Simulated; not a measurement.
Band gap by rung: wurtzite alloy of ZnO and MgO (22 of 48 Zn sites exchanged), 96 atoms

Calculated with an electronic-structure code (PAW, plane waves). The quasirandom cell (share of MgO: 0.458) was relaxed with PBEsol at the single k point (¼, ¼, ¼) without its symmetry partners (cell lengths and atoms (angles held); 12 s on NVIDIA GB300): a = 9.753 Å, b = 11.270 Å, c = 10.329 Å, α = 90.00°, β = 90.00°, γ = 90.00°. Gaps are single points on those atoms at Γ of the supercell, for fixed nuclei.

Measured:

- Mg0.45Zn0.55O: 4.42 eV at 300 K; direct optical gap from Tauc plot of absorption, x = 0.45 (Electrically driven deep ultraviolet MgZnO lasers at room temperature, 2017)

Task: Estimate the gaps by PBE, r²SCAN, HSE06, HSE06 with spin–orbit coupling, their order, and how far each misses.

Result: By rung:

```
               level of theory  gap (eV)  less 4.42 eV measured   wall time, shared host
                           PBE      1.87                  -2.55    3.3 s on NVIDIA GB300
                        r²SCAN      2.36                  -2.06    5.6 s on NVIDIA GB300
                         HSE06      3.61                  -0.81     36 s on NVIDIA GB300
HSE06 with spin–orbit coupling      3.61                  -0.81  5.7 min on NVIDIA GB300
```

HSE06 and HSE06 with spin–orbit coupling: nearest, off by 0.81 eV. Films of this composition can hold two phases, and the source doesn't settle which was measured.

Only the rung that names it holds spin–orbit coupling. Temperature, zero-point motion and excitons are missing from all rungs, the cell holds one arrangement of the atoms, and its composition can differ a little from the sample's, whose structure and strain the source doesn't always state; a miss isn't the functional's alone.
